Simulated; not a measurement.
All numbers below come from DFT PBE, scalar-relativistic, plane waves, PAW. Cutoff 420 eV, Γ-centred meshes of about 0.25 Å⁻¹ or finer for metals and 0.3 Å⁻¹ for insulators (2π included), Gaussian smearing. No spin polarisation.

A search over trial structures of Na2Ta2AlSi gave this relaxed cell.

```xyz
6
Lattice="3.6352 0.0000 0.0000 0.0000 3.6352 0.0000 0.0000 0.0000 8.3788" Properties=species:S:1:pos:R:3 pbc="T T T"
Na    1.8176    0.0000    8.3058
Na    0.0000    1.8176    8.3058
Ta    1.8176    1.8176    5.0792
Ta    0.0000    0.0000    3.4380
Al    1.8176    1.8176    2.3850
Si    0.0000    0.0000    6.0013
```

Wave vectors count in units of this cell's reciprocal vectors.

Q: Is this structure dynamically stable?

A: No. The phonons on a 2×2×1 q mesh of the computed 6-atom cell go imaginary, to 39i cm⁻¹ at q = (0.00, 0.00, 0.00). (Phonon run: 8×8×4 k mesh, Gaussian smearing of 0.10 eV.) With atoms moved at random and symmetry off, it falls by 247 meV/atom into P4mm (No. 99). Conventional cell: a = 3.414 Å, c = 11.465 Å. Na on its first site is surrounded by 4 Si at 3.24 Å, 1 Ta at 3.30 Å, 4 Na at 3.41 Å and 4 Na at 3.88 Å; Ta on its first site has 4 Si at 2.67 Å, 4 Ta at 2.87 Å, 1 Al at 2.87 Å, 1 Na at 3.30 Å and 4 Ta at 3.41 Å; Al is surrounded by 5 Ta at 2.75–2.87 Å, 4 Na at 3.30 Å and 4 Al at 3.41 Å; around Si lie 5 Ta at 2.67–2.68 Å, 4 Na at 3.24 Å and 4 Si at 3.41 Å; 2 more sites not described.

```cif
data_structure
_symmetry_space_group_name_H-M 'P4mm'
_symmetry_Int_Tables_number 99
_cell_length_a 3.4136
_cell_length_b 3.4136
_cell_length_c 11.4646
_cell_angle_alpha 90.000
_cell_angle_beta 90.000
_cell_angle_gamma 90.000
_cell_volume 133.59
loop_
_atom_site_label
_atom_site_type_symbol
_atom_site_symmetry_multiplicity
_atom_site_Wyckoff_symbol
_atom_site_fract_x
_atom_site_fract_y
_atom_site_fract_z
_atom_site_occupancy
Na1 Na 1 a 0.00000 0.00000 0.13798 1
Na2 Na 1 b 0.50000 0.50000 0.87267 1
Ta1 Ta 1 a 0.00000 0.00000 0.42569 1
Ta2 Ta 1 b 0.50000 0.50000 0.56081 1
Al1 Al 1 a 0.00000 0.00000 0.67620 1
Si1 Si 1 b 0.50000 0.50000 0.32664 1
```

These runs have no spin–orbit coupling, which can matter for Ta. Phonons of metals hang on the k mesh and the smearing.

Wall-clock times, where recorded: PBE cell relaxation (2 runs, 6 atoms), 57 to 94 s each on 1 to 4 threads; PBE phonon run, 5 min on 3 threads. They ran on Arm Neoverse V2. Launch command of the longest: `dft run input.yaml --threads 3 --pin off --max-ram 7680MiB --backend cpu --events-out ev --progress --plain --runs-dir out`. The times give a sense of scale, and aren't a controlled comparison. The hosts were shared, and the program was a development build.
